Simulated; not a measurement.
Method: DFT PBE, scalar-relativistic, plane waves, PAW. Settings: cutoff 420 eV, Γ-centred meshes spaced at most about 0.3 Å⁻¹, and about 0.25 Å⁻¹ or finer for metals (2π included), Gaussian smearing. No spin polarisation.

Temperature and zero-point effects are left out.

Compare these two cells of Na4AlO, each relaxed at this level.

A.

```xyz
6
Lattice="5.7570 0.0000 0.0000 0.0000 3.3718 0.0000 -0.7411 0.0000 7.4103" Properties=species:S:1:pos:R:3 pbc="T T T"
Na    3.8113    0.0000    4.4417
Na    1.2046    0.0000    2.9686
Na    3.4503    1.6859    1.6137
Na    1.5656    1.6859    5.7966
Al    0.0000    0.0000    0.0000
O     2.5080    1.6859    3.7051
```

B.

```xyz
6
Lattice="-1.7524 1.8552 11.8560 1.7524 -1.8552 11.8560 1.7524 1.8552 -11.8560" Properties=species:S:1:pos:R:3 pbc="T T T"
Na    0.0000    1.8552    1.7926
Na    1.7524    0.0000   10.0634
Na    1.7524    0.0000    4.5457
Na    0.0000    1.8552    7.3103
Al    1.7524    0.0000    0.0000
O     0.0000    0.0000   11.8560
```

Question: Which would you expect to be lower, and how large is the difference?

Answer: B is lower, by 148 meV/atom. A has space group P2/m (No. 10), 24.0 Å³/atom and no gap on its mesh; B has space group Immm (No. 71), 25.7 Å³/atom and no gap. The lower one is the more open, so pressure narrows the difference. In A, Na on its first site has 2 O at 2.25 Å, 3 Na at 2.99–3.12 Å, 1 Al at 3.20 Å and 5 Na at 3.31–3.48 Å; Al is surrounded by 6 Na at 3.20–3.28 Å and 2 Al at 3.37 Å; O has 6 Na at 2.25–2.29 Å; 1 more site not described. In B, Na on its first site has 2 O at 2.51 Å, 4 Al at 3.12 Å and 9 Na at 3.50–3.75 Å; Al is surrounded by 2 O at 1.86 Å and 8 Na at 3.12 Å; O is surrounded by 2 Al at 1.86 Å and 4 Na at 2.51 Å; 1 more site not described. Both come from invented guesses.

Cells relaxed within their symmetry can be saddle points.
